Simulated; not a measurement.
**Collinear states of MnPt**

Method: DFT PBE, scalar-relativistic, plane waves, PAW.

```cif
data_structure
_symmetry_space_group_name_H-M 'P 1'
_symmetry_Int_Tables_number 1
_cell_length_a 4.5891
_cell_length_b 4.5891
_cell_length_c 4.5891
_cell_angle_alpha 36.313
_cell_angle_beta 36.313
_cell_angle_gamma 36.313
_cell_volume 30.33
loop_
_atom_site_label
_atom_site_type_symbol
_atom_site_fract_x
_atom_site_fract_y
_atom_site_fract_z
_atom_site_occupancy
Mn1 Mn 0.00000 0.00000 0.00000 1
Pt1 Pt 0.50000 0.50000 0.50000 1
```

```json
{
  "plane-wave cutoff": "420 eV",
  "Γ-centred k-mesh": "18×18×18",
  "occupation rule": "Gaussian smearing, 0.1 eV",
  "list of starting moments (μB, in atom order)": "4 0",
  "check for lower electronic states after the SCF": "off"
}
```

Each order was relaxed in cell and atoms. A propagation vector, in units of the reciprocal vectors, doubles the cell, which takes an equally dense mesh. Spin–orbit coupling is left out, which for heavy magnetic ions can matter as much as these differences. Site moments are spin moments in atom-centred spheres that scale with the neighbour distance. The states are those that the runs reached from these starts; a lower one can exist.

Task: Starts tried: no spin; ferromagnetic; antiferromagnetic, doubled cell, propagation vector (0, 0, 1/2). Which state comes out lowest, and what are the moments?

Result: The lowest state is antiferromagnetic, reached from the start “antiferromagnetic, doubled cell, propagation vector (0, 0, 1/2)”, with site moments (μB) Mn +3.59, Mn -3.59.

| start | ends | energy above lowest (meV/atom) | site moments (μB) | gap on mesh (eV) | volume (Å³/atom) |
| --- | --- | --- | --- | --- | --- |
| no spin | non-magnetic | 341 | none over 0.05 | metal | 13.34 |
| ferromagnetic | ferromagnetic | 116 | Mn +3.67, Pt +0.32 | metal | 15.17 |
| antiferromagnetic, doubled cell, propagation vector (0, 0, 1/2) | antiferromagnetic | 0.00 | Mn +3.59, Mn -3.59 | metal | 14.85 |

Cost: 3 runs of about 6 core-minutes in all, on AMD EPYC 9R45 (Zen 5) (shared hosts).